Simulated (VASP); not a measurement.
# CuCl in VASP: relaxing the cell with several functionals, part 2 of 2

The system is CuCl (rocksalt), a generated structure that needn't be the ground state.

VASP 6.6.1, plane waves, PAW.

### Step 4. LDA: cell and atoms

Input file INCAR:

```
ENCUT = 600.000000
SIGMA = 0.020000
EDIFF = 1.00e-07
EDIFFG = -5.00e-03
GGA = CA
PREC = Accurate
IBRION = 2
ISIF = 3
ISMEAR = -1
NBANDS = 16
NELM = 120
NSW = 40
LASPH = .TRUE.
LCHARG = .FALSE.
LWAVE = .FALSE.
LREAL = .FALSE.
```

Input file KPOINTS:

```
KPOINTS created by Atomic Simulation Environment
0
Gamma
8 8 8
0 0 0
```

Input file POSCAR:

```
Cu Cl
 1.0000000000000000
     0.0000000000000000    2.5691621960613538    2.5691621960613533
     2.5691621960613538    0.0000000000000000    2.5691621960613533
     2.5691621960613538    2.5691621960613538   -0.0000000000000000
 Cu  Cl
   1   1
Cartesian
  0.0000000000000000  0.0000000000000000  0.0000000000000000
  2.5691621960613533  2.5691621960613533  2.5691621960613529
```

The run uses the recommended LDA PAW datasets (18 valence electrons a neutral cell).

Command:

```bash
> mpirun -np 1 vasp_std
```

The first run moved the cell so far that it was started again from its end, on a fresh basis. The second run's POSCAR:

```
Cu Cl
 1.0000000000000000
    -0.0000000000000000    2.4664127948588193    2.4664127948588188
     2.4664127948588193    0.0000000000000000    2.4664127948588188
     2.4664127948588193    2.4664127948588193   -0.0000000000000000
 Cu  Cl
   1   1
Cartesian
  0.0000000000000000  0.0000000000000000  0.0000000000000000
  2.4664127948588193  2.4664127948588193  2.4664127948588188
```

The files below are the second run's.

Standard output, without the iteration lines:

```text
POSCAR found type information on POSCAR CuCl
 POSCAR found :  2 types and       2 ions
 LDA part: xc-table for (Slater(with rela. corr.)+CA(PZ))
 , standard interpolation
 POSCAR, INCAR and KPOINTS ok, starting setup
 FFT: planning ... GRIDC
 FFT: planning ... GRID_SOFT
 FFT: planning ... GRID
 WAVECAR not read
 WARNING: random wavefunctions but no delay for mixing, default for NELMDL
 entering main loop
 curvature:   0.00 expect dE= 0.000E+00 dE for cont linesearch  0.000E+00
 search vector abs. value=  0.162E-06
 reached required accuracy - stopping structural energy minimisation
```

OSZICAR:

```text
N       E                     dE             d eps       ncg     rms          rms(c)
DAV:   1     0.117380989677E+03    0.11738E+03   -0.94918E+03   960   0.174E+03
DAV:   2     0.472775768577E+00   -0.11691E+03   -0.10694E+03  1088   0.297E+02
DAV:   3    -0.752771406180E+01   -0.80005E+01   -0.78854E+01  1136   0.778E+01
DAV:   4    -0.769781995098E+01   -0.17011E+00   -0.16991E+00  1152   0.106E+01
DAV:   5    -0.770338910033E+01   -0.55691E-02   -0.55689E-02  1272   0.211E+00    0.947E+00
DAV:   6    -0.757915347906E+01    0.12424E+00   -0.14830E+00  1168   0.328E+01    0.464E+00
DAV:   7    -0.750652608162E+01    0.72627E-01   -0.51972E-01  1008   0.200E+01    0.297E+00
DAV:   8    -0.749914983921E+01    0.73762E-02   -0.12936E-02  1496   0.260E+00    0.672E-01
DAV:   9    -0.749854457121E+01    0.60527E-03   -0.34854E-03  1280   0.135E+00    0.116E-01
DAV:  10    -0.749852153450E+01    0.23037E-04   -0.31646E-04  1432   0.293E-01    0.323E-02
DAV:  11    -0.749852427811E+01   -0.27436E-05   -0.29517E-05  1432   0.908E-02    0.185E-02
DAV:  12    -0.749852363177E+01    0.64634E-06   -0.16095E-06  1336   0.146E-02    0.140E-02
DAV:  13    -0.749852338393E+01    0.24784E-06   -0.87253E-07  1360   0.243E-02    0.706E-04
DAV:  14    -0.749852338843E+01   -0.45054E-08   -0.92903E-08   744   0.241E-03
   1 F= -.74985234E+01 E0= -.74985234E+01  d E =-.749852E+01
```

From OUTCAR:

```text
k-points           NKPTS =     29   k-points in BZ     NKDIM =     29   number of bands    NBANDS=     16

   NELECT =      18.0000    total number of electrons

   dimension x,y,z NGX =    28 NGY =   28 NGZ =   28
   dimension x,y,z NGXF=    56 NGYF=   56 NGZF=   56

  energy-cutoff  :      600.00
  volume of cell :       30.01
      direct lattice vectors                 reciprocal lattice vectors
     0.000000000  2.466412795  2.466412795    -0.202723567  0.202723567  0.202723567
     2.466412795  0.000000000  2.466412795     0.202723567 -0.202723567  0.202723567
     2.466412795  2.466412795  0.000000000     0.202723567  0.202723567 -0.202723567

 k-points in reciprocal lattice and weights: KPOINTS created by Atomic Simulation Env
   0.00000000  0.00000000  0.00000000       0.002
   0.12500000  0.00000000  0.00000000       0.016
   0.25000000  0.00000000  0.00000000       0.016
   0.37500000  0.00000000  0.00000000       0.016
   0.50000000  0.00000000  0.00000000       0.008
   0.12500000  0.12500000  0.00000000       0.012
   0.25000000  0.12500000  0.00000000       0.047
   0.37500000  0.12500000  0.00000000       0.047
[... 21 more k-points ...]

 E-fermi :   6.9200

 k-point     1 :       0.0000    0.0000    0.0000
  band No.  band energies     occupation
      1     -11.1680      2.00000
      2       2.9205      2.00000
      3       2.9205      2.00000
      4       2.9205      2.00000
      5       4.5093      2.00000
      6       4.5093      2.00000
      7       4.5093      2.00000
      8       4.5549      2.00000
      9       4.5549      2.00000
     10       7.2324      0.00000
     11      16.1122      0.00000
     12      16.1122      0.00000
     13      16.1122      0.00000
     14      19.1157      0.00000
     15      19.4380      0.00000
     16      19.4380      0.00000

 k-point     2 :       0.1250    0.0000    0.0000
  band No.  band energies     occupation
      1     -11.0340      2.00000
      2       1.8978      2.00000
      3       2.5434      2.00000
      4       2.5434      2.00000
      5       4.5811      2.00000
      6       4.5811      2.00000
      7       4.6576      2.00000
      8       4.9918      2.00000
      9       4.9918      2.00000
     10       8.1451      0.00000
     11      14.8837      0.00000
     12      15.9222      0.00000
     13      15.9222      0.00000
     14      17.6318      0.00000
     15      17.6318      0.00000
     16      19.2590      0.00000

 k-point     3 :       0.2500    0.0000    0.0000
  band No.  band energies     occupation
      1     -10.6814      2.00000
      2       0.2355      2.00000
      3       1.9638      2.00000
      4       1.9638      2.00000
      5       4.7483      2.00000
      6       4.7483      2.00000
      7       4.8395      2.00000
      8       5.7454      2.00000
      9       5.7454      2.00000
     10       9.4992      0.00000
     11      13.6268      0.00000
     12      14.4845      0.00000
     13      14.4845      0.00000
     14      18.0500      0.00000
     15      18.0500      0.00000
     16      18.9263      0.00000

 k-point     4 :       0.3750    0.0000    0.0000
  band No.  band energies     occupation
      1     -10.2749      2.00000
      2      -1.0826      2.00000
      3       1.5535      2.00000
      4       1.5535      2.00000
      5       4.9247      2.00000
      6       4.9247      2.00000
      7       5.0442      2.00000
      8       6.3707      2.00000
      9       6.3707      2.00000
     10       9.7329      0.00000
     11      13.1640      0.00000
     12      13.1640      0.00000
     13      13.7104      0.00000
     14      19.2650      0.00000
     15      19.5032      0.00000
     16      19.5032      0.00000

[... the tables of k-points 5 to 29 left out ...]

  Total        0.0014976      0.0014976      0.0014976     -0.0000000     -0.0000000      0.0000000
  in kB        0.0799604      0.0799604      0.0799604     -0.0000000     -0.0000000      0.0000000
  external PRESSURE =       0.0799604 kB  Pullay stress =       0.0000000 kB

 POSITION                                       TOTAL-FORCE (eV/Angst)
 -----------------------------------------------------------------------------------
      0.00000      0.00000      0.00000        -0.000000     -0.000000     -0.000000
      2.46641      2.46641      2.46641         0.000000      0.000000      0.000000
 -----------------------------------------------------------------------------------
    total drift:                                0.000000      0.000000      0.000000

  FREE ENERGIE OF THE ION-ELECTRON SYSTEM (eV)
  ---------------------------------------------------
  free  energy   TOTEN  =        -7.4985233884 eV

  energy  without entropy=       -7.4985233789  energy(sigma->0) =       -7.49852338
```

CONTCAR

```
Cu Cl
   1.00000000000000
     0.0000000000000000    2.4664127948588193    2.4664127948588188
     2.4664127948588193    0.0000000000000000    2.4664127948588188
     2.4664127948588193    2.4664127948588193    0.0000000000000000
  Cu              Cl
     1     1
Direct
     0.0000000000000000    0.0000000000000000    0.0000000000000000
     0.5000000000000000    0.5000000000000000    0.5000000000000000

  0.00000000E+00  0.00000000E+00  0.00000000E+00
  0.00000000E+00  0.00000000E+00  0.00000000E+00
```

Wall time 17 s (1 MPI rank of Intel Xeon Platinum 8488C, shared host); peak memory 0.14 GiB.

|  | before | after | change |
| --- | --- | --- | --- |
| a (Å) | 5.138 | 4.933 | -4.00 % |
| volume (Å³/atom) | 16.958 | 15.004 | -11.52 % |
| shortest distance (Å) | 2.569 | 2.466 | -4.00 % |
| space group | Fm-3m | Fm-3m | same |

### Step 5. The relaxed cells

This closing draws on all 2 parts.

| level | a (Å) | volume (Å³/atom) | space group |
| --- | --- | --- | --- |
| PBE | 5.139 | 16.961 | Fm-3m |
| PBEsol | 5.008 | 15.699 | Fm-3m |
| LDA | 4.933 | 15.004 | Fm-3m |

The PBE run changed the volume by +25.4 % from its own start of 13.52 Å³/atom. The volume spreads over 13.0 %, from LDA to PBE. LDA's volume lies 11.5 % below PBE's.
